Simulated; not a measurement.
K3NaS2O8: Quadrupolar parameters

The cell is a computed structure from the Materials Project (it need not be an observed phase) whose atoms were relaxed with PBE, the cell held.

Space group P-3m1 (No. 164); a = 5.7654, c = 7.4123 Å, γ = 120.00°.

```csv
site,Wyckoff,site symmetry,x,y,z
K1,2d,3m.,0.3333,0.6667,0.1795
K2,1b,-3m.,0.0000,0.0000,0.5000
Na,1a,-3m.,0.0000,0.0000,0.0000
S,2d,3m.,0.6667,0.3333,0.2669
O7,6i,.m.,0.1920,0.8080,0.8043
O13,2d,3m.,0.6667,0.3333,0.4661
```

One atom of each set is listed.

The numbers come from a DFT calculation (r2SCAN, plane waves and PAW, scalar-relativistic, 500 eV cutoff, Γ-centred 5×5×3 k-points, Fermi–Dirac smearing 0.02 eV).

C_Q = eQV_zz/h, which is 24.18 MHz for Q = 1 b and V_zz = 10²¹ V/m²; η = (V_xx − V_yy)/V_zz.

39K: I = 3/2, Q = 60.30 mb; ²³Na: I = 3/2, Q = 104.0 mb; ³³S: I = 3/2, Q = -69.40 mb; ¹⁷O: I = 5/2, Q = -25.58 mb. Nuclear quadrupole moments: year-2017 set (Pyykkö).

```csv
site,atoms,first shell,"V_xx, V_yy, V_zz (10²¹ V/m²)",η,C_Q (MHz)
K1,2,10 O at 2.63–3.12 Å,"-0.13, -0.13, 0.26",0.00,0.379
K2,1,12 O at 2.96–3.34 Å,"0.51, 0.51, -1.02",0.00,-1.49
Na,1,6 O at 2.40 Å,"-0.017, -0.017, 0.035",0.00,0.088
S,2,4 O at 1.48–1.51 Å,"0.72, 0.72, -1.43",0.00,2.40
O7,6,"1 S at 1.51 Å; also 1 Na at 2.40 Å, 4 K at 2.90–3.12 Å","-6.97, -7.12, 14.10",0.01,-8.72
O13,2,1 S at 1.48 Å; also 4 K at 2.63–3.34 Å,"-6.85, -6.85, 13.71",0.00,-8.48
```

An axis of threefold or higher order runs through K1, K2, Na, S and O13, so V_zz lies along it and η is zero. At O7 V_zz points along its bond to S (within 1°).

The largest force is 0.7 eV/Å, so the atoms aren't at the calculated equilibrium and relaxing them would move these values.

The run took 21 s of wall time (21 s of CPU time) and 1.1 GiB at its peak, on 1 thread of Intel Xeon 6975P-C (Granite Rapids) (x86_64; 48 cores open to the job, memory cap 2.5 GiB, no GPU), a shared host with a load of 0.7 a core.
